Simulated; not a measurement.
# Se (bcc type): a single-point run

Aim: a sound single-point run of Se (bcc type).

Method: DFT, LDA, PAW with the program's default frozen-core files, scalar-relativistic.

## 1. The structure to begin with

Symmetry: Im-3m, No. 229, cubic system. Conventional cell: a = 3.246 Å, b = 3.246 Å, c = 3.246 Å, α = 90.00°, β = 90.00°, γ = 90.00°. Se (site symmetry m-3m) is surrounded by 8 Se at 2.81 Å.

As a file:

```cif
data_structure
_symmetry_space_group_name_H-M 'P 1'
_symmetry_Int_Tables_number 1
_cell_length_a 2.8112
_cell_length_b 2.8112
_cell_length_c 2.8112
_cell_angle_alpha 109.471
_cell_angle_beta 109.471
_cell_angle_gamma 109.471
_cell_volume 17.10
loop_
_atom_site_label
_atom_site_type_symbol
_atom_site_fract_x
_atom_site_fract_y
_atom_site_fract_z
_atom_site_occupancy
Se1 Se 0.00000 0.00000 0.00000 1
```

## 2. Input and run

File input.yaml:

```yaml
crystal:
  lattice:
    - [-1.6230237048, 1.6230237048, 1.6230237048]
    - [1.6230237048, -1.6230237048, 1.6230237048]
    - [1.6230237048, 1.6230237048, -1.6230237048]
  atoms:
    - { symbol: Se, position: [0.0, 0.0, 0.0] }
kpoints:
  mp_grid: { grid: [15, 15, 15] }
scf:
  occupations: { method: fermi_dirac, width: 0.08 }
  max_iter: 75
hamiltonian:
  xc: lda
  pseudopotentials: { kind: paw }
output:
  forces: true
  stress: true
  eigenvalues: true
  populations: true
magnetization:
  spin_polarized: true
  initial_magnetization: 15
```

Launch:

```bash
$ dft run input.yaml --threads 1 --pin off --max-ram 2048MiB --backend cpu --events-out ev --progress --plain --runs-dir out
```

**Question.** How will this run end, and is anything wrong with its input?

The run converged and reported no error, with warnings (seeded moment not kept). Its log warns: «the starting moments were not kept: the SCF closed with an absolute magnetisation of 2.3e-6 μB, where they sum to 15 μB in size (1 site) ...»

In the input, magnetization.spin_polarized is true; magnetization.initial_magnetization is 15. A typed moment is only a start; here the run ends at the energy of the run without it (within 1 meV an atom), so the result stands.

No remedy is needed.

Run times: of two timed runs behind this, the shorter took 1.6 s of wall time and the longer 7.6 s, on one thread of Arm Neoverse V2. The hosts were shared with other jobs. The program was a development build.
